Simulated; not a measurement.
**YbSi2 (AlB2 type): exact exchange against the cheap answer (a further series)**

How far do hybrid functionals move YbSi2 (AlB2 type) from its cheap description, and at what price?

Method: DFT at several levels, plane waves, PAW, in the unnamed code.

2 further runs of the same task are left out: 1 that didn't finish, 1 set aside as unsound or not needed.

### Step 1. The system as given

It takes space group P6/mmm (No. 191, hexagonal). The conventional cell has a = 3.946 Å, b = 3.946 Å, c = 3.719 Å, α = 90.00°, β = 90.00°, γ = 120.00°. Around Yb (site symmetry 6/mmm) lie 12 Si at 2.94 Å. Si (site symmetry -6m2) has 3 Si at 2.28 Å and 6 Yb at 2.94 Å as nearest neighbours.

Coordinates:

```cif
data_structure
_symmetry_space_group_name_H-M 'P6/mmm'
_symmetry_Int_Tables_number 191
_cell_length_a 3.9459
_cell_length_b 3.9459
_cell_length_c 3.7193
_cell_angle_alpha 90.000
_cell_angle_beta 90.000
_cell_angle_gamma 120.000
_cell_volume 50.15
loop_
_atom_site_label
_atom_site_type_symbol
_atom_site_symmetry_multiplicity
_atom_site_Wyckoff_symbol
_atom_site_fract_x
_atom_site_fract_y
_atom_site_fract_z
_atom_site_occupancy
Yb1 Yb 1 a 0.00000 0.00000 0.00000 1
Si1 Si 2 d 0.33333 0.66667 0.50000 1
```

At PBE, an earlier run found 9.00 GPa for this cell of 16.717 Å³/atom (8×8×6 mesh), metallic. The cell is compressed at this level.

The cell stays fixed from here on.

Levels to run, all on a 6×6×6 mesh: HSE06; ωPBEh; HSE06 form (fraction 0.3). Hardware: 4 threads of Arm Neoverse V1, shared host.

An earlier series ran PBE on this mesh: volume 16.717 Å³/atom, pressure 9.34 GPa, a metal on this mesh.

### Step 2. HSE06

File input.yaml:

```yaml
crystal:
  lattice:
    - [3.9458968781, 1.0e-10, 0.0]
    - [-1.9729484391, 3.4172469371, 0.0]
    - [0.0, 0.0, 3.7192682528]
  atoms:
    - { symbol: Yb, position: [0.0, 0.0, 0.0] }
    - { symbol: Si, position: [0.3333333333, 0.6666666667, 0.5] }
    - { symbol: Si, position: [0.6666666667, 0.3333333333, 0.5] }
basis:
  ecutwfc: 420
  ecutrho_ratio: 4
kpoints:
  mp_grid: { grid: [6, 6, 6] }
hamiltonian:
  xc: hse06
scf:
  occupations: { method: gaussian, width: 0.05 }
  n_extra_bands: 10
output:
  forces: true
  stress: true
  eigenvalues: true
  populations: true
  hubbard: { sites: [{ species: Yb, l: f }] }
  dos: { projected: true, de: 0.02 }
```

On the command line:

```bash
dft run input.yaml --threads 4 --pin off --max-ram 6144MiB --backend cpu --events-out ev --progress --plain --runs-dir out
```

What it wrote:

```text
Warning: output.stress: scf.convergence.dr2_threshold = 1e-7 eV (the SCF's general default) is looser than the 3e-10 eV advised for a printed stress (1e-10 eV for each atom of the cell: 3). What an SCF threshold leaves in a stress goes as its square root, and in the free energy as the threshold itself, and one threshold admits the most on a small cell: of the crystals measured, under no hybrid functional and no lock of the moments, on runs that ended without the residual-converged pass, on stresses that held no estimate of that error, the worst erred by over 100 MPa in a component at 1e-7 eV an atom and by under 5 at 1e-10. Set scf.convergence.dr2_threshold to 3e-10 eV or tighter. The threshold is an SCF's pass mark: one that does not reach it within its budget of iterations ends unconverged, or closes short of it on a stop that the run arms, and scf.convergence.dr2_threshold's page says what that costs each kind of run
Warning: output.stress: scf.exx.energy_threshold = 1e-6 eV is looser than the 3e-8 eV advised for a stress under a hybrid functional (1e-8 eV for each atom of the cell: 3). Every SCF of the exchange loop can meet its threshold on dr2 while the loop round them stops early: no threshold on dr2 bounds what that leaves in the stress. Set scf.exx.energy_threshold to 3e-8 eV or tighter. The threshold is the loop's pass mark: a loop that does not reach it within its budget of cycles ends unconverged, and scf.exx.energy_threshold's page has the law
Warning: RAYON_NUM_THREADS=4 ignored (pool sized by the plan → 4); use --threads N
Yb: projections on atomic orbitals take those of the free atom [Kr 4d10] 4f14 5s2 5p6 5d0 6s2, of charge +0.00 (hamiltonian.pseudopotentials.projection_atoms); the dataset's partial waves leave at most 1.5e-4 of an orbital's norm unspanned inside its sphere
scf.n_extra_bands = 10 over 16 filled bands (N_el = 32.0): the run solves 26 bands
Engine: dft, aarch64-unknown-linux-gnu
Pseudopotentials: kind: paw
Pseudopotential: Yb, paw, valence charge 24, recommended cutoff 420 eV (normal), Yb.paw
Pseudopotential: Si, paw, valence charge 4, recommended cutoff 420 eV (normal), Si.paw
Functional definition: HSE06
  parameter a = 0.25
  parameter omega = 0.11/bohr
  exchange = pbe_x - a*pbe_x_sr(omega) + a*exact_x_sr(omega)
  correlation = pbe_c
Crystal: 3 atoms, lattice volume = 50.151 Å³
Basis set: ecut = 420 eV, 997 PW (Γ), exchange–correlation on 54×54×50 points (8 copies of the dense FFT grid, shifted against one another)
Bands: 26, of which v1, the nominal top of the filled ones, is band 16 counted from 1 (15 counted from 0)
Symmetry: 24 space group operations
Space group: P6/mmm (ITA 191), of the structure as read, at distance tolerance 3.7e-5 Å
k-points: 28 of 216
Non-local potential: Yb, projectors of the file, l = 0: 3, l = 1: 2, l = 2: 2, l = 3: 3
Non-local potential: Si, projectors of the file, l = 0: 2, l = 1: 2, l = 2: 2
PAW form: soft (Blöchl's): semilocal exchange-correlation on the pseudo side does not see the compensation charge
PAW frozen core: Yb, regenerated for the run's functional, and the local potential with it (the file was generated under x = pbe(κ = 0.804, μ = 0.2195149727645171), c = pbe(β = 0.06672455060314922))
PAW frozen core: Si, regenerated for the run's functional, and the local potential with it (the file was generated under x = pbe(κ = 0.804, μ = 0.2195149727645171), c = pbe(β = 0.06672455060314922))
PAW one-centre angular grid: Yb, 590 points (default); XC on 64 Gauss nodes
PAW one-centre angular grid: Si, 110 points (default); XC on 64 Gauss nodes
Initial density: superposition of atomic densities (neutral atoms: chi_scale 0, normalization atom), corrected by the library's trained network
Initial wavefunctions: pseudopotential atomic-orbital guess
Functional: x = pbe(κ = 0.804, μ = 0.2195149727645171), c = pbe(β = 0.06672455060314922), warm-up for x = pbe(κ = 0.804, μ = 0.2195149727645171) + 0.25 (exact − pbe) at short range (hse, ω = 0.20786987370883472 Å⁻¹), c = pbe(β = 0.06672455060314922); HSE06 as pw.x's `hse` composes it (authors' and Libxc's form: `xc: wpbeh`)
SCF iter   1: F=—  HF=-15067.880944 eV  |F-HF|=—  |Δ(HF+E_count)|=         —  Δρ=9.63e-3  dr2=5.20e-2  ethr=1.77e-3  ⟨swp⟩=7.4  Hψ=3299  notcnv=0
preconditioner: auto → none  [insulator: Δε(μ)=0.096 eV  Ē_g=12.547 eV  σ=0.050 eV  W_gap=0.77  n_scr=20 (ndim 8)  ℏωp=28.7 eV  f_vac=0.000  D(μ)=0.82/eV (n_scr^D=2)]
SCF iter   2: F=—  HF=-15067.874825 eV  |F-HF|=—  |Δ(HF+E_count)|=   6.12e-3  Δρ=3.16e-3  dr2=5.59e-3  ethr=1.63e-4  ⟨swp⟩=3.6  Hψ=1517  notcnv=0  defer=4
iter 3 solved again at ethr=2.17e-7 eV; its pass at ethr=1.75e-5 eV (dr2=6.93e-5 eV) is discarded
SCF iter   3: F=—  HF=-15067.874433 eV  |F-HF|=—  |Δ(HF+E_count)|=   3.92e-4  Δρ=3.37e-4  dr2=4.32e-5  ethr=2.17e-7  ⟨swp⟩=4.2  Hψ=3187  notcnv=0  defer=1
eigensolver tolerance schedule: the retry pair's looser diagonalisation over-reported the residual by 0.61 of it (diagonalisation noise at 0.62 of the residual, at the tolerance the schedule requests for it); recorded, not acted on — ethr = c·dr2/N_el stays at c = 1.0e-1
SCF iter   4: F=—  HF=-15067.874441 eV  |F-HF|=—  |Δ(HF+E_count)|=   7.57e-6  Δρ=6.96e-5  dr2=1.02e-6  ethr=1.35e-7  ⟨swp⟩=2.1  Hψ=1187  notcnv=0  defer=1
SCF iter   5: F=—  HF=-15067.874442 eV  |F-HF|=—  |Δ(HF+E_count)|=   1.57e-6  Δρ=1.09e-5  dr2=4.25e-8  ethr=3.20e-9  ⟨swp⟩=4.1  Hψ=1737  notcnv=0  defer=1
SCF iter   6: F=—  HF=-15067.874442 eV  |F-HF|=—  |Δ(HF+E_count)|=   3.06e-9  Δρ=2.11e-6  dr2=2.48e-9  ethr=1.33e-10  ⟨swp⟩=4.4  Hψ=1491  notcnv=0
SCF iter   7: F=-15067.874442 eV  HF=-15067.874442 eV  |F-HF|=2.36e-11  |Δ(HF+E_count)|=  7.97e-10  Δρ=4.76e-7  dr2=7.88e-11  ethr=7.75e-12  ⟨swp⟩=3.8  Hψ=1538  notcnv=0
SCF 1 converged in 7 iterations: F = -15067.874442 eV  dr2 = 7.88e-11
Initial density: handed on by an earlier stage of this run
Initial wavefunctions: those handed on with the density
Functional: x = pbe(κ = 0.804, μ = 0.2195149727645171) + 0.25 (exact − pbe) at short range (hse, ω = 0.20786987370883472 Å⁻¹), c = pbe(β = 0.06672455060314922); HSE06 as pw.x's `hse` composes it (authors' and Libxc's form: `xc: wpbeh`)
Exchange kernel: α = 0.2500, screened, ω = 0.2079 Å⁻¹, Wigner–Seitz truncation, v(0) = 1046.6024 eV·Å³, q-mesh 6×6×6, nearest image of the exchange supercell L = 22.32 Å, pair-density grid 20×20×18, without the augmentation charges, whose exchange is taken in its separable form by FFT convolution over the k-point mesh (sized by the pseudopotential files, 24×24×25 at the most), smooth part of the exact exchange by density-matrix convolution
Frozen-core exchange: fock
iter 1 solved again at ethr=5.15e-3 eV; its pass at ethr=1.00e-1 eV (dr2=1.65e0 eV) is discarded
SCF iter   1: F=—  HF=-15067.805395 eV  |F-HF|=—  |Δ(HF+E_count)|=         —  Δρ=6.16e-2  dr2=1.93e0  ethr=5.15e-3  ⟨swp⟩=2.0  Hψ=2912  notcnv=0
preconditioner: auto → none  [insulator: Δε(μ)=0.084 eV  Ē_g=15.291 eV  σ=0.050 eV  W_gap=0.66  n_scr=20 (ndim 8)  ℏωp=28.7 eV  f_vac=0.000  D(μ)=1.02/eV (n_scr^D=8)]
[... 8 lines left out ...]
SCF iter  10: F=—  HF=-15067.205780 eV  |F-HF|=—  |Δ(HF+E_count)|=   1.74e-3  Δρ=1.37e-4  dr2=1.92e-4  ethr=2.18e-6  ⟨swp⟩=4.0  Hψ=1826  notcnv=0
SCF iter  11: F=—  HF=-15067.206494 eV  |F-HF|=—  |Δ(HF+E_count)|=   7.14e-4  Δρ=6.89e-4  dr2=2.10e-4  ethr=4.74e-8  ⟨swp⟩=4.3  Hψ=2141  notcnv=0
SCF iter  12: F=-15067.206439 eV  HF=-15067.206442 eV  |F-HF|=3.44e-6  |Δ(HF+E_count)|=   5.18e-5  Δρ=8.64e-5  dr2=5.24e-6  ethr=4.74e-8  ⟨swp⟩=4.0  Hψ=1851  notcnv=0
SCF 2 stopped early in 12 iterations: F = -15067.206439 eV  dr2 = 5.24e-6
hybrid outer 1: dexx = +3.088e-2 eV, tail = 3.18e-4 eV
Exchange kernel: α = 0.2500, screened, ω = 0.2079 Å⁻¹, Wigner–Seitz truncation, v(0) = 1046.6024 eV·Å³, q-mesh 6×6×6, nearest image of the exchange supercell L = 22.32 Å, pair-density grid 20×20×18, without the augmentation charges, whose exchange is taken in its separable form by FFT convolution over the k-point mesh (sized by the pseudopotential files, 24×24×25 at the most), smooth part of the exact exchange by density-matrix convolution
Frozen-core exchange: fock
SCF iter   1: F=—  HF=-15067.204961 eV  |F-HF|=—  |Δ(HF+E_count)|=         —  Δρ=3.69e-4  dr2=3.55e-5  ethr=4.97e-6  ⟨swp⟩=3.5  Hψ=1614  notcnv=0
preconditioner: auto → none  [insulator: Δε(μ)=0.102 eV  Ē_g=14.234 eV  σ=0.050 eV  W_gap=0.71  n_scr=20 (ndim 8)  ℏωp=28.7 eV  f_vac=0.000  D(μ)=0.85/eV (n_scr^D=2)]
SCF iter   2: F=—  HF=-15067.204955 eV  |F-HF|=—  |Δ(HF+E_count)|=   6.30e-6  Δρ=8.06e-5  dr2=1.32e-6  ethr=9.44e-8  ⟨swp⟩=3.9  Hψ=1450  notcnv=0
SCF iter   3: F=—  HF=-15067.204958 eV  |F-HF|=—  |Δ(HF+E_count)|=   3.58e-6  Δρ=1.57e-5  dr2=8.23e-8  ethr=2.30e-9  ⟨swp⟩=4.1  Hψ=1844  notcnv=0
SCF iter   4: F=—  HF=-15067.204958 eV  |F-HF|=—  |Δ(HF+E_count)|=   4.24e-8  Δρ=4.82e-6  dr2=1.02e-8  ethr=2.18e-10  ⟨swp⟩=4.0  Hψ=1795  notcnv=0  defer=3
SCF iter   5: F=-15067.204958 eV  HF=-15067.204958 eV  |F-HF|=5.82e-11  |Δ(HF+E_count)|=   1.13e-9  Δρ=8.57e-7  dr2=6.58e-10  ethr=3.05e-11  ⟨swp⟩=3.7  Hψ=1499  notcnv=0  defer=2
SCF 3 converged in 5 iterations: F = -15067.204958 eV  dr2 = 6.58e-10
  Residual-converged pass: ⟨swp⟩=4.0  Hψ=1668  notcnv=0  max |occ|·‖R‖ = 2.4e-6 eV (tolerance 2.4e-6 eV)  dr2=6.27e-10  dr2_onsite=5.15e-10  max |Δocc| = 1.9e-12
hybrid outer 2: dexx = +4.766e-6 eV, tail = 1.64e-6 eV, Δε = 1.44e-2 eV (about 1.36e-3 eV left of the loop's levels)
Exchange kernel: α = 0.2500, screened, ω = 0.2079 Å⁻¹, Wigner–Seitz truncation, v(0) = 1046.6024 eV·Å³, q-mesh 6×6×6, nearest image of the exchange supercell L = 22.32 Å, pair-density grid 20×20×18, without the augmentation charges, whose exchange is taken in its separable form by FFT convolution over the k-point mesh (sized by the pseudopotential files, 24×24×25 at the most), smooth part of the exact exchange by density-matrix convolution
Frozen-core exchange: fock
SCF iter   1: F=—  HF=-15067.204959 eV  |F-HF|=—  |Δ(HF+E_count)|=         —  Δρ=7.73e-6  dr2=3.73e-8  ethr=2.56e-8  ⟨swp⟩=4.0  Hψ=1518  notcnv=0
preconditioner: auto → none  [insulator: Δε(μ)=0.102 eV  Ē_g=14.237 eV  σ=0.050 eV  W_gap=0.71  n_scr=20 (ndim 8)  ℏωp=28.7 eV  f_vac=0.000  D(μ)=0.85/eV (n_scr^D=2)]
SCF iter   2: F=-15067.204959 eV  HF=-15067.204959 eV  |F-HF|=2.18e-11  |Δ(HF+E_count)|=   7.84e-9  Δρ=8.21e-7  dr2=1.05e-9  ethr=1.08e-10  ⟨swp⟩=3.4  Hψ=1483  notcnv=0
SCF 4 converged in 2 iterations: F = -15067.204959 eV  dr2 = 1.05e-9
  Residual-converged pass: ⟨swp⟩=3.8  Hψ=1782  notcnv=0  max |occ|·‖R‖ = 2.4e-6 eV (tolerance 2.4e-6 eV)  dr2=1.08e-9  dr2_onsite=5.69e-11  max |Δocc| = 7.6e-11
hybrid outer 3: dexx = +7.155e-9 eV, tail = 2.94e-9 eV, Δε = 5.54e-4 eV (about 7.96e-5 eV left of the loop's levels), ΔF = 3.70e-17 eV/Å (tail 3.66e-17)
at 1 of the mixer's solves, all of them in the SCFs whose states led to this one, it left a direction of its history that read negative out of its fit and stepped the other way along it
hybrid SCF converged: 3 outer / 19 inner (+7 warm-up), last move |dexx| = 7.15e-9 eV, tail = 2.94e-9 eV
Stability not checked: this state was not tested for a lower state beside it, because the functional holds exact exchange (a hybrid, or Hartree-Fock), whose exchange loop this test does not read (fock_operator; see scf.lower_state_search)
Free energy (F): -15067.204959 eV
Frozen-core exchange: fock
Harris-Foulkes:  -15067.204959 eV  (|F-HF|=2.18e-11)
Internal energy: -15067.203892 eV  (E = F + TS)
E sigma→0 (E₀):  -15067.204426 eV
Entropy (-TS):   -0.001066 eV (-0.355 meV/atom)
Fermi energy:    13.932999 eV
--- Per-component energies (eV) ---
  E_band       = 104.554907
  E_kinetic    = 446.657697
  E_local      = -6331.975090  (includes V_loc(G=0)·N_el)
  E_nonlocal   = 588.040727
  E_hartree    = 2824.274963
  E_xc         = -225.503441
  E_vxc        = -244.068970  (∫ρ·V_xc dr)
  E_exx        = -108.862512  (= α·E_x^exact, valence–valence)
  E_paw        = -8315.511578  (= ΣΔE_a)
  E_vpaw       = 215.075111  (= ΣTr[D̂ρ^β])
  E_aug_tail   = 0.000015  (compensation charges beyond the density's cutoff)
  E_ewald      = -3945.971798
  E_core_change = 1.647128  (= ΣΔE_core)
  E_smearing   = -0.001066  (= −TS)
  E_closure    = -0.000004  (closes the sum)
  Σ components = -15067.204959   (vs F -15067.204959, Δ=1.82e-12)
--- Forces (eV/Å), atoms counted from 1 ---
  atom   1  Yb     0.00000000     0.00000000     0.00000000
  atom   2  Si     0.00000000     0.00000000     0.00000000
  atom   3  Si    -0.00000000    -0.00000000     0.00000000
  max |Σ_I F_I| component: 1.85e-17 eV/Å
--- Stress (GPa, compression-positive) ---
       10.150779       0.000000       0.000000
        0.000000      10.150779       0.000000
        0.000000       0.000000      12.260498
  P = ⅓ Tr σ = 10.8540 GPa (108.540 kbar)
--- Band table (eV; the first three rows and the last of 28) ---
  k-point 0: bands = ["-39.3875", "-10.6657", "-10.5470", "-10.5470", "-0.5312", "9.8451", "9.8451", "11.2448", "11.6836", "11.9431", "11.9431", "12.1948", "12.2049", "12.2049", "12.8097", "13.0613", "13.8982", "15.6979", "15.6979", "19.2475", "19.2475", "19.7099", "20.7902", "20.7902", "21.1265", "23.1179"]
  k-point 1: bands = ["-39.3854", "-10.7638", "-10.5378", "-10.5378", "-0.1880", "9.6198", "10.0045", "10.0045", "11.7738", "11.9707", "11.9707", "12.1661", "12.1956", "12.2719", "12.2719", "14.0592", "14.7832", "14.7832", "15.2335", "18.9210", "18.9210", "20.1222", "20.6838", "20.6838", "21.0152", "25.2872"]
  k-point 2: bands = ["-39.3813", "-10.9508", "-10.5192", "-10.5192", "0.6227", "7.4542", "10.3475", "10.3475", "11.9431", "12.0640", "12.0640", "12.0905", "12.1972", "12.5069", "12.5069", "13.6097", "13.6097", "14.5720", "16.8291", "16.8291", "17.9132", "18.3588", "23.3799", "23.3799", "23.9224", "25.6718"]
  k-point 27: bands = ["-39.3709", "-10.9151", "-10.6765", "-10.6765", "3.5314", "3.5314", "8.1399", "10.4725", "10.4725", "12.0637", "12.1133", "12.1406", "12.1406", "12.2143", "12.2143", "12.2221", "15.7850", "18.1765", "18.1765", "19.1846", "21.3565", "21.3565", "21.9393", "23.4411", "23.4411", "27.9777"]
--- Löwdin populations: 3 sites ---
  site symbol       q [e]
     0     Yb     24.3892
     1     Si      3.7437
     2     Si      3.7437
  spilling = 0.003859 (of n_electrons = 32.000000)
--- Occupation matrices: 1 shell (Löwdin-built; ε = 2.00e-2, provisional) ---
  Yb0 f_4F: site group D6h (6/mmm)
  Yb0 f_4F -      Tr n = 6.9235  λ = 0.979 0.979 0.991 0.992 0.993 0.993 0.996  [7× z3 0.14 E1u(0.29)]
  Tr n, λ and their labels are of the run-group-symmetrised matrices; stabiliser: 48 of 48 elements of G0×{1,Θ} (closed), max defect 5.8e-15 at τ = 4.2e-3
```

Wall time 26 s (4 threads of Arm Neoverse V1, shared host); peak memory 1.7 GiB.

In short: volume 16.717 Å³/atom, pressure 10.85 GPa, no gap.

Counts of states by energy window, in eV from the Fermi level:

```
from  to  total  Yb 4f  Si 3p  Yb 5d
  -7  -6   0.55   0.01   0.37   0.08
  -6  -5   1.39   0.03   1.08   0.15
  -5  -4   1.11   0.04   0.87   0.14
  -4  -3   0.86   0.06   0.61   0.14
  -3  -2   1.89   0.67   0.69   0.43
  -2  -1  13.71  12.84   0.45   0.33
  -1   0   0.93   0.18   0.28   0.36
   0   1   0.90   0.06   0.34   0.22
   1   2   1.34   0.05   0.53   0.33
   2   3   1.14   0.02   0.39   0.39
   3   4   1.57   0.01   0.34   0.62
   4   5   1.56   0.01   0.35   0.53
   5   6   1.92   0.00   0.46   0.80
```

The projection uses the shells of the potentials' files: it has no valence p orbitals on Yb, so such weight is missing from the shares.

[end of part 1 of 3]
